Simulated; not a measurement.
Input and command of a calculation (plane waves; scalar-relativistic PAW potentials unless the input names others):

```yaml
crystal:
  lattice:
    - [0.0, 3.3162839196, 3.3162839196]
    - [3.3162839196, 0.0, 3.3162839196]
    - [3.3162839196, 3.3162839196, 0.0]
  atoms:
    - { symbol: Xx, position: [0.0, 0.0, 0.0], spin: 1.01 }
    - { symbol: Br, position: [0.25, 0.25, 0.25], spin: 0.36 }
    - { symbol: Br, position: [0.75, 0.75, 0.75], spin: 0.36 }
basis:
  ecutwfc: 420
kpoints:
  mp_grid: { grid: [12, 12, 12] }
hamiltonian:
  xc: pbe
scf:
  occupations: { method: gaussian, width: 0.1 }
  max_iter: 100
output:
  forces: true
  eigenvalues: true
  stress: true
magnetization:
  spin_polarized: true
relax:
  adjacent_minimum: "off"
  f_tol: 0.01
  max_steps: 80
  cell: { stress_tol: 0.05 }
```

```bash
dft run input.yaml --threads 1 --pin off --max-ram 2560MiB --backend cpu --events-out ev --progress --plain --runs-dir out
```

**Question.** What will the program do with this input?

**Answer.** The program refuses it, because of an unknown element (crystal.atoms[0].symbol: "Pt" → "Xx"). With the sound run's settings it is accepted.

Abridged log:
```
Error: YAML parse error: error: line 7 column 17: `Xx` is not an element symbol (H … Og, case-exact)
 --> <input>:7:17
  |
5 |     - [3.3162839196, 3.3162839196, 0.0]
6 |   atoms:
7 |     - { symbol: Xx, position: [0.0, 0.0, 0.0], spin: 1.01 }
  |                 ^ `Xx` is not an element symbol (H … Og, case-exact)
8 |     - { symbol: Br, position: [0.25, 0.25, 0.25], spin: 0.36 }
9 |     - { symbol: Br, position: [0.75, 0.75, 0.75], spin: 0.36 }
  |
```